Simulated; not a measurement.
# ScBr3: from a trial structure to a relaxed crystal

Computed with an electronic-structure code, DFT PBE, scalar-relativistic, plane waves, PAW. Cutoff 420 eV, Γ-centred k mesh, Gaussian smearing, no spin polarisation in the final step.

ScBr3 was placed on the Cu3Au (L1_2) structure type (Pm-3m, No. 221), with Sc in place of Au, Br in place of Cu, at a guessed volume.

```xyz
4
Lattice="5.2964 0.0000 0.0000 0.0000 5.2964 0.0000 0.0000 0.0000 5.2964" Properties=species:S:1:pos:R:3 pbc="T T T"
Sc    0.0000    0.0000    0.0000
Br    0.0000    2.6482    2.6482
Br    2.6482    0.0000    2.6482
Br    2.6482    2.6482    0.0000
```

Steps on the 4×4×4 mesh (4 atoms). 8 of 8 steps are shown, and the free energy counts from the last. Trial steps that were taken back and renewals of the plane-wave basis can be among the rows.

| step | ΔF (meV/atom) | V (Å³/atom) | P (GPa) |
| --- | --- | --- | --- |
| 1 | 386.6 | 37.14 | -6.92 |
| 2 | 170.0 | 31.97 | -6.21 |
| 3 | 24.1 | 27.30 | -3.20 |
| 4 | 11.0 | 23.65 | 2.91 |
| 5 | -0.5 | 25.26 | -0.40 |
| 6 | 0.3 | 25.26 | -0.41 |
| 7 | 0.0 | 25.05 | -0.04 |
| 8 | 0.0 | 25.05 | -0.04 |

A final relaxation ran on a 10×10×10 mesh. The relaxed crystal, Pm-3m (No. 221):

```
Sc Br
1.0
     4.64443    0.00000    0.00000
     0.00000    4.64443    0.00000
     0.00000    0.00000    4.64443
Sc Br
1 3
Cartesian
  0.0000 0.0000 0.0000
  0.0000 2.3222 2.3222
  2.3222 0.0000 2.3222
  2.3222 2.3222 0.0000
```

| Property | Result |
| --- | --- |
| Volume per atom | 25.05 Å³ |
| Density | 4.72 g/cm³ |
| Energy over the elements | -0.55 eV/atom |
| Gap on the 10×10×10 mesh | 0 eV (a metal) |

Energies over the elements count from the elements' standard structures at the same level, with no empirical corrections.

The final run used a 10×10×10 mesh on its 4-atom cell and 0.10 eV smearing. For metals, differences of a few meV/atom aren't resolved.

Symmetry constrained the relaxation, so the result can be a saddle point.

Cost: 3 runs of about 0.36 core-minutes in all, on Intel Xeon 6975P-C (Granite Rapids) (shared hosts).